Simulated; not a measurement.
# A series in volume per atom on W

Equation of state of a cubic crystal from periodic Kohn-Sham density functional theory without spin; pressure of the converged LAPW basis. The results are calculated, by a development build.

Cell of the first row (space group Im-3m, No. 229):
```
CELL_PARAMETERS angstrom
-1.54860 1.54860 1.54860
1.54860 -1.54860 1.54860
1.54860 1.54860 -1.54860
ATOMIC_POSITIONS crystal
W 0.00000 0.00000 0.00000
```

Settings of every row: formula W; structure type bcc; functional r2SCAN; spin treatment none; k mesh 15x15x15; occupation method fermi-dirac; occupation width 0.1 eV; datasets all-electron LAPW; dirac inner shells no; nucleus point.

Limits: no spin-orbit coupling, which can matter with elements this heavy.

```
row  volume per atom (Å³)  energy above lowest point (meV/atom)  pressure (GPa)
  1                14.855                                 78.05           25.23
  2                15.339                                 21.33          12.609
  3                15.824                                     0           1.779
  4                16.308                                     ?               ?
  5                16.793                                 43.84         -15.371
```

Question: what energy above lowest point and pressure should row 4 give?

Worked fit of energy above lowest point. Take u = (V_r/V)^(2/3) − 1 with V_r = 15.582 Å³ an atom, which is twice the finite (Eulerian) strain; such expansions in the strain, on which the Birch-Murnaghan equation of state is built, carry the rest volume and the bulk modulus. The shown rows have u = 0.03237, 0.01053, -0.01022, -0.04867. Least squares give energy above lowest point = 6.56 + 1020.1 × u + 36700.2 × u² meV/atom; a straight line predicts inner rows, each left out in turn, worse (root mean square 38 against 0.083 meV/atom). The rows lie off it by 0.01, -0.04, 0.03, -0.01. Its lowest point lies at u = -0.0139, or V = 15.91 Å³ an atom, and the curvature there gives the bulk modulus at fixed shape and fractions, B = (4/9)(1 + u)² E″(u)/V = 319 GPa. The withheld row has u = -0.0299, so the fit gives 6.56 + 1020.1 × (-0.0299) + 36700.2 × (-0.0299)² = 8.87 meV/atom.

The calculation gave 8.99 meV/atom. The fit lies 0.12 meV/atom (1.3 % of the value, 0.15 % of the column's range) below it; its largest miss of a shown row is 0.04 meV/atom.

Worked fit of pressure. Take u = (V_r/V)^(2/3) − 1 with V_r = 15.582 Å³ an atom, which is twice the finite (Eulerian) strain; such expansions in the strain, on which the Birch-Murnaghan equation of state is built, carry the rest volume and the bulk modulus. The shown rows have u = 0.03237, 0.01053, -0.01022, -0.04867. Least squares give pressure = 6.9745 + 522.04 × u + 1293.11 × u² GPa; a straight line predicts inner rows, each left out in turn, worse (root mean square 1.3 against 0.012 GPa). The rows lie off it by 0.002, -0.006, 0.005, -0.001 (root mean square 0.0041 GPa). The pressure vanishes at u = -0.0138, or V = 15.91 Å³ an atom, and there the bulk modulus at fixed shape and fractions is B = −V dP/dV = (2/3)(1 + u) dP/du = 320 GPa. The withheld row has u = -0.0299, so the fit gives 6.9745 + 522.04 × (-0.0299) + 1293.11 × (-0.0299)² = -7.478 GPa.

The calculation gave -7.476 GPa. The fit lies 0.002 GPa (0.0049 % of the column's range) below it; its largest miss of a shown row is 0.006 GPa.
